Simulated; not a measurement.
Start of a relaxation of Zn4Te3O:

```yaml
crystal:
  lattice:
    - [4.00000, 0.00000, 0.00000]
    - [0.00000, 4.00000, 0.00000]
    - [0.00000, 0.00000, 11.50000]
  atoms:
    - { symbol: Zn, position: [0.00000, 0.50000, 0.07000] }
    - { symbol: Zn, position: [0.50000, 0.00000, 0.93000] }
    - { symbol: Zn, position: [0.50000, 0.00000, 0.36000] }
    - { symbol: Zn, position: [0.00000, 0.50000, 0.64000] }
    - { symbol: Te, position: [0.50000, 0.50000, 0.22000] }
    - { symbol: Te, position: [0.50000, 0.50000, 0.78000] }
    - { symbol: Te, position: [0.00000, 0.00000, 0.50000] }
    - { symbol: O, position: [0.00000, 0.00000, 0.00000] }
```

Level of theory: DFT PBE, scalar-relativistic, plane waves, PAW. Cutoff 420 eV, Gaussian smearing, Γ-centred meshes. Cell and atoms relax first on a coarse mesh, the cell is then made exact in the group found at 0.06 to 0.08 Å, and last on a converged mesh; the steps can't lower the symmetry of their start. No spin polarisation.

A guess keeps its type if space group and coordination stay and the shape of the cell changes little (axis ratios within about 15 %, angles within 6°); the volume may change.

Q: Does this structure survive the relaxation?

A: It keeps its type. The symmetry stays P-4m2 (No. 115). The volume per atom grows by 4.4 %, from 23.0 to 24.0 Å³. The shortest distance goes from 2.16 Å (Zn–O) to 2.19 Å (Zn–O). The ratio c/a of the conventional cell changes by a factor of 0.94. Counting neighbours within 15 % of an atom's shortest distance, the start has O 4, Te 4, Zn 2/4 and the end O 4, Te 4, Zn 2/4.

The last run used an 8×8×4 mesh (in the run's order of axes) for its 8-atom cell and Gaussian smearing of 0.02 eV. These runs have no spin–orbit coupling, which can matter for Te. A later test with randomly moved atoms led to a structure 15 meV/atom lower, so this end is a saddle point or a shallow minimum. Another cell of the same search, in Pm, lies 68 meV/atom lower, so this cell isn't the stable form at this level.

In counts of neighbours, a slash parts the counts of unlike sites.

Time and hardware: 4 of the runs behind this (PBE cell relaxation; inputs of 8 atoms) took 9.2 s to 3.7 min of wall time each, on one thread of Intel Xeon 6975P-C (Granite Rapids). Launch command: `dft run input.yaml --threads 1 --pin off --max-ram 2560MiB --backend cpu --events-out ev --progress --plain --runs-dir out`. The hosts were shared, and the program was a development build.
